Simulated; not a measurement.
The calculation used DFT PBE, scalar-relativistic, plane waves, PAW. All cells share a 420 eV cutoff and Γ-centred k meshes spaced at most about 0.3 Å⁻¹ (about 0.25 or finer for metals, 2π included). No spin polarisation.

Each guess is relaxed in cell and atoms at zero pressure, on a coarse mesh first where it starts far from rest and then on a converged one. The steps can't lower the symmetry of the start, but it can rise. Energies are static (0 K, no zero-point motion).

Two unrelaxed guesses for LuSc3F:

Guess 1.

```yaml
crystal:
  lattice:
    - [2.86301, -3.17172, 0.00000]
    - [2.86301, 3.17172, 0.00000]
    - [0.00000, 0.00000, 4.03311]
  atoms:
    - { symbol: Lu, position: [0.00000, 0.00000, 0.00000] }
    - { symbol: Sc, position: [0.00000, 0.00000, 0.50000] }
    - { symbol: Sc, position: [0.00000, 0.50000, 0.00000] }
    - { symbol: Sc, position: [0.50000, 0.00000, 0.00000] }
    - { symbol: F, position: [0.50000, 0.50000, 0.50000] }
```

Guess 2.

```yaml
crystal:
  lattice:
    - [4.84167, 0.00000, 0.00000]
    - [-2.42083, 4.19301, 0.00000]
    - [0.00000, 0.00000, 4.81740]
  atoms:
    - { symbol: Lu, position: [0.00000, 0.00000, 0.43605] }
    - { symbol: Sc, position: [0.50000, 0.00000, 0.73630] }
    - { symbol: Sc, position: [0.00000, 0.50000, 0.73630] }
    - { symbol: Sc, position: [0.50000, 0.50000, 0.73630] }
    - { symbol: F, position: [0.00000, 0.00000, 0.88334] }
```

Problem. Which guess leads to the lower structure, and by how much?

Solution. Guess 2 ends lower, by 0.71 eV/atom. Guess 1: Cmmm at 14.6 Å³/atom → Cmmm at 32.4 Å³/atom; Guess 2: P6mm at 19.6 Å³/atom → P6mm at 28.9 Å³/atom. Counting Lu or Sc atoms around F (for each partner element, those within 1.25 times its shortest distance or 1.15 times the sum of covalent radii, where it is the nearest in units of that sum or under 1.3), the end of guess 1 and the end of guess 2 both have F 2. End of guess 1. Conventional cell: a = 4.536 Å, b = 11.574 Å, c = 6.167 Å. Lu has 6 Sc at 3.08–3.11 Å; Sc on a site of symmetry mmm is surrounded by 2 F at 2.27 Å and 2 Lu at 3.08 Å; F is surrounded by 2 Sc at 2.27 Å; 1 more site not described. End of guess 2. Conventional cell: a = 6.376 Å, c = 4.103 Å. Around Lu lie 2 F at 2.04–2.06 Å, 6 Sc at 3.37 Å and 2 Lu at 4.10 Å; Sc is surrounded by 4 Sc at 3.19 Å, 2 F at 3.33 Å and 2 Lu at 3.37 Å; F has 2 Lu at 2.04–2.06 Å and 6 Sc at 3.33 Å.

Ends held by symmetry can be saddle points. Neither end is the lowest form computed: that has the antiperovskite type, space group Pm-3m (No. 221) and lies 0.61 eV/atom below the better end. A magnetic state wasn't ruled out in cells without spin, among them P6mm, Cmmm. Some candidate types were left out of the draw beforehand, so a known form may be missing.
